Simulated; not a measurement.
All numbers below come from DFT PBE, scalar-relativistic, plane waves, PAW. Cutoff 420 eV, Γ-centred meshes of about 0.25 Å⁻¹ or finer for metals and 0.3 Å⁻¹ for insulators (2π included), Gaussian smearing. No spin polarisation.

These are static total energies at zero pressure.

Two forms of SiF7 were relaxed alike.

1.

Space group Cmmm (No. 65). a = 3.624 Å, b = 9.977 Å, c = 8.699 Å, α = 90.00°, β = 90.00°, γ = 90.00°
```csv
atom,site,symmetry,x,y,z
Si,2a,mmm,0.0000,0.0000,0.0000
F,8n,m..,0.5000,0.3828,0.8647
F,4l,mm2,0.5000,0.0000,0.4194
F,2b,mmm,0.5000,0.0000,0.0000
```

2.

Space group P23 (No. 195). a = 7.829 Å, b = 7.829 Å, c = 7.829 Å, α = 90.00°, β = 90.00°, γ = 90.00°
| atom | site | symmetry | x | y | z |
| --- | --- | --- | --- | --- | --- |
| Si | 1b | 23. | 0.5000 | 0.5000 | 0.5000 |
| Si | 1a | 23. | 0.0000 | 0.0000 | 0.0000 |
| F | 4e | .3. | 0.3837 | 0.3837 | 0.6163 |
| F | 6g | 2.. | 0.5000 | 0.0903 | 0.0000 |
| F | 4e | .3. | 0.8838 | 0.8838 | 0.1162 |

Question: Which is lower in energy, and by how much?

Answer: Cell 2 is lower, by 147 meV/atom. Cell 1 has space group Cmmm (No. 65), 19.7 Å³/atom and no gap on its mesh; cell 2 has space group P23 (No. 195), 30.0 Å³/atom and a gap of 3.57 eV. Counting F atoms around Si (those within 1.25 times the shortest such distance or 1.15 times the sum of covalent radii, 1.27 where that leaves under three; a plus sign parts nearer from farther groups), cell 1 has Si 4+2 and cell 2 has Si 4. Cell 1 and cell 2 both hold F–F pairs. In cell 1, around Si lie 4 F at 1.66 Å and 2 F at 1.81 Å; around F on a site of symmetry m lies 1 Si at 1.66 Å; F on a site of symmetry mm2 is surrounded by 1 F at 1.40 Å; 1 more site not described. In cell 2, Si on its first site is surrounded by 4 F at 1.58 Å; Si on its second site is surrounded by 4 F at 1.58 Å; F on a site of symmetry 3 is surrounded by 1 Si at 1.58 Å; 2 more sites not described. Both come from trial cells of a structure search.

No dispersion correction is applied, so the spacing and binding between layers, chains or molecules are poorly described (Cmmm, P23), and this can change margins and order among such cells. Kohn–Sham gaps at this level usually fall short of measured ones. In Cmmm an odd number of electrons in the primitive cell allows no gap without spin; a larger cell or a magnetic state could open one. A magnetic state wasn't ruled out in cells without spin, among them Cmmm. With atoms moved at random, cell 2 ended within 5 meV/atom of its own energy, in a cell of lower symmetry. Other cells relaxed within their symmetry can be saddle points.

Wall time of the runs, where recorded: PBE single point (2 runs, 8 atoms), 24 to 32 s each; PBE cell relaxation (2 runs, 8 to 16 atoms), 64 to 75 s each. They ran on one thread of Arm Neoverse V2. Launch command: `dft run input.yaml --threads 1 --pin off --max-ram 2560MiB --backend cpu --events-out ev --progress --plain --runs-dir out`. Each time covers all that its run computed. The hosts were shared with other jobs. The program was a development build.
